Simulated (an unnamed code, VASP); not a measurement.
# ZnS: VASP beside the unnamed code

```
Zn S
1.0
     3.86988    0.00000    0.00000
    -1.93494    3.35142    0.00000
     0.00000    0.00000   28.00000
Zn S
1 1
Direct
  0.33333 0.66667 0.50003
  0.66667 0.33333 0.49997
```

Alike in both runs: task single point; functional r2SCAN; k mesh 9 × 9 × 1; occupations gaussian, width 0.02 eV; no spin polarisation.

|  | VASP | unnamed code |
| --- | --- | --- |
| version | VASP 6.6.1 | unnamed code |
| potentials or method | VASP PAW PBE potentials, release 64 (Zn, S) | scalar-relativistic, plane waves, PAW |
| plane-wave cutoff (eV) | 520 | 500 |
| valence electrons in the cell | 18 | 18 |

VASP gave:

| Item | Value |
| --- | --- |
| gap on the k mesh at the Fermi level (eV) | 3.17 |
| least direct gap on the mesh (eV) | 3.17 |

What did the unnamed code give for the same quantities?

gap on the k mesh at the Fermi level (eV): 3.16; least direct gap on the mesh (eV): 3.16.
